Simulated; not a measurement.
GeH4: settings compared

The command:

```bash
dft run input.yaml --threads 1 --pin off --max-ram 2560MiB --backend cpu --events-out ev --progress --plain --runs-dir out
```

input.yaml:

```yaml
crystal:
  lattice:
    - [0.0, 4.301294, 0.0]
    - [4.196983, -2.150647, 0.0]
    - [-0.144898, 2.150647, -7.224226]
  atoms:
    - { symbol: Ge, position: [0.9258, 0.75, 0.75] }
    - { symbol: Ge, position: [0.0742, 0.25, 0.25] }
    - { symbol: H, position: [0.9698, 0.4509, 0.8035] }
    - { symbol: H, position: [0.3224, 0.0491, 0.6965] }
    - { symbol: H, position: [0.0302, 0.5491, 0.1965] }
    - { symbol: H, position: [0.6776, 0.9509, 0.3035] }
    - { symbol: H, position: [0.7493, 0.6467, 0.5765] }
    - { symbol: H, position: [0.6791, 0.8533, 0.9235] }
    - { symbol: H, position: [0.2507, 0.3533, 0.4235] }
    - { symbol: H, position: [0.3209, 0.1467, 0.0765] }
  symmetry: { tolerance: 0.0003 }
kpoints:
  mp_grid: { grid: [5, 5, 5], shift: [0, 0, 0] }
magnetization:
  spin_polarized: false
scf:
  occupations: { method: fermi_dirac }
hamiltonian:
  pseudopotentials: { kind: paw }
  xc: r2scan
basis:
  ecutwfc: 500
output:
  forces: true
  stress: true
  eigenvalues: true
  write_density: true
  write_potential: true
  elf: true
  volumetric_format: npy
```

Origin of the cell: a known structure type with other elements, at an estimated volume, so it need not be a known compound.

The smearing width isn't typed, so it takes its default of 0.1 eV.

Output of this run (shortened):

```
SCF iter   1: F=—  HF=-8731.967906 eV  Δρ=3.78e-3  dr2=6.34e-3  dr2_τ=1.90e-2  defer=5
SCF iter   2: F=—  HF=-8731.864206 eV  Δρ=1.68e-3  dr2=3.54e-3  dr2_τ=3.67e-5  defer=110
SCF iter   3: F=—  HF=-8731.863909 eV  Δρ=9.31e-4  dr2=7.21e-4  dr2_τ=8.01e-6  defer=110
SCF iter   4: F=—  HF=-8731.864021 eV  Δρ=3.52e-4  dr2=9.42e-5  dr2_τ=1.23e-6  defer=110
SCF iter   5: F=—  HF=-8731.864063 eV  Δρ=7.89e-5  dr2=4.65e-6  dr2_τ=5.86e-8  defer=110
SCF iter   6: F=-8731.864064 eV  HF=-8731.864064 eV  Δρ=8.16e-6  dr2=5.81e-8  dr2_τ=6.59e-10
SCF 1 converged in 6 iterations: F = -8731.864064 eV  dr2 = 5.81e-8
SCF converged after 6 iterations
Free energy (F): -8731.864064 eV
Harris-Foulkes:  -8731.864064 eV  (|F-HF|=2.08e-8)
Internal energy: -8731.864064 eV  (E = F + TS)
E sigma→0 (E₀):  -8731.864064 eV
Fermi energy:    0.776684 eV
--- Per-component energies (eV) ---
  E_band       = -553.420798
  E_kinetic    = 319.389580
  E_local      = -6167.295002  (includes V_loc(G=0)·N_el)
  E_nonlocal   = 854.780625
  E_hartree    = 2659.913340
  E_xc         = -204.949181
  E_vxc        = -229.087707  (∫ρ·V_xc dr)
  E_paw        = -4075.991834  (= ΣΔE_a)
  E_vpaw       = -663.345999  (= ΣTr[D̂ρ^β])
  E_aug_tail   = -0.003154  (compensation charges beyond the density's cutoff)
  E_vtau       = 12.315283  (kinetic-family band-sum trace: ∫τ·v_τ [+ j·A + Jᵃ·Aᵃ] dr)
  E_ewald      = -2115.536906
  E_core_change = -2.171532  (= ΣΔE_core)
  E_smearing   = -0.000000  (= −TS)
  Σ components = -8731.864064   (vs F -8731.864064, Δ=0.00e0)
--- Forces (eV/Å), atoms counted from 1 ---
  atom   1  Ge     0.000000     0.401047     0.000000
  atom   2  Ge     0.000000    -0.401047     0.000000
[… 3 lines left out …]
  atom   6  H      1.117169     0.832007     0.297689
  atom   7  H      0.344471     0.627997    -0.928049
  atom   8  H     -0.344471     0.627997     0.928049
  atom   9  H     -0.344471    -0.627997     0.928049
  atom  10  H      0.344471    -0.627997    -0.928049
  max |Σ_I F_I| component: 1.11e-16 eV/Å
--- Stress (GPa, compression-positive) ---
       -6.990422       0.000000       0.005467
        0.000000      -6.145722       0.000000
        0.005467       0.000000      -5.766263
  P = ⅓ Tr σ = -6.3008 GPa (-63.008 kbar)
```

The same input was run again with these changes:

1. `accuracy` default → high; `basis.ecutrho_ratio` default → 6; `magnetization` { spin_polarized: false } → { spin_polarized: true } (starts: random); typed moments: Ge1 0.5, Ge2 -0.5, H3 -1, H4 -0.5, H5 0.5, H6 2, H7 2, H8 -2, H9 -1, H10 1
2. `scf.algorithm` default → density_mixing
3. `scf.occupations.method` fermi_dirac → tetrahedron_uncorrected; `kpoints.mp_grid.shift` [0, 0, 0] → [0.5, 0.5, 0.5]
4. `output.forces` misspelt as FORCES; `scf.max_iter` default → 60

```tsv
run	end	SCF iterations	P (GPa)	max force component (eV/Å)	moment (μB)	ΔE(σ→0) (meV/atom)
base	converged	6	-6.30	1.117	–	0
1	cut by time	18	–	–	–	–
2	converged	6	-6.30	1.117	–	0.00
3	converged	7	-6.30	1.117	–	-0.01
4	input refused	0	–	–	–	–
```

Energies are compared only where functional, datasets, charge and starting cell are the same.

Run 3: the k mesh keeps only part of the crystal's symmetry.

The base run took 17 s on 1 thread of Arm Neoverse V2, with other jobs on the host, peak memory 0.71 GiB, from the program's own first density.
